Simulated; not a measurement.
The elements of this relaxed trial crystal are hidden behind letters.

```
lattice vectors (Å)
  -2.2391    6.1975    3.0406
   2.2391   -6.1975    3.0406
   2.2391    6.1975   -3.0406
fractional positions
X 0.6828 0.0390 0.6438
X 0.3952 0.0390 0.3562
Z 0.3876 0.2379 0.1497
Z 0.0883 0.2379 0.8503
Q 0.6961 0.1961 0.5000
```

Computed with an electronic-structure code, DFT PBE, scalar-relativistic, plane waves, PAW. Settings of the last relaxation (5-atom cell): 420 eV, 8×8×8 k points, Gaussian smearing of 0.02 eV, no spin polarisation.

```
Space group                              : Imm2 (No. 44)
Conventional cell                        : a = 4.478 Å, b = 12.395 Å, c = 6.081 Å
Volume per atom                          : 33.76 Å³
Density                                  : 4.93 g/cm³
Formation energy                         : −0.557 eV/atom
Gap on the 8×8×8 mesh of the 5-atom cell : 1.14 eV
```

Energies are uncorrected and count from the elements' standard states at the same level.

**Question.** X is a p-block element of period 5, Z is a p-block element of period 5 and Q is a p-block element of period 2. Which elements are they?

**Answer.** X = In, Z = Te, Q = O, so the formula is In2Te2O. Density times volume gives a mean mass of 4.93 × 33.76/1.6605 = 100.2 u per atom, and this set has 100.2 u. In is surrounded by 1 O at 2.02 Å and 3 Te at 2.83–2.89 Å; Te has 3 In at 2.83–2.89 Å; O has 2 In at 2.02 Å. Swapping In and Te leaves the mass as it is, so only the distances can place them.

Spin–orbit coupling, which can matter for Te, is left out. Kohn–Sham gaps at this level usually fall short of measured ones. The missing spin–orbit coupling can work the other way here. A structure relaxed within its symmetry needn't be a true minimum. Another cell of the same search, in P1, lies 27 meV/atom lower, so this cell isn't the stable form at this level.

Run times: 3 of the runs behind this (PBE cell relaxation; inputs of 5 atoms) needed 4.1 to 16 min of wall time each, on one thread of Intel Xeon at 2.5 GHz (Skylake/Cascade Lake). Launch command: `dft run input.yaml --threads 1 --pin off --max-ram 2560MiB --backend cpu --events-out ev --progress --plain --runs-dir out`. The hosts were shared, so the times are rough. The program was a development build.
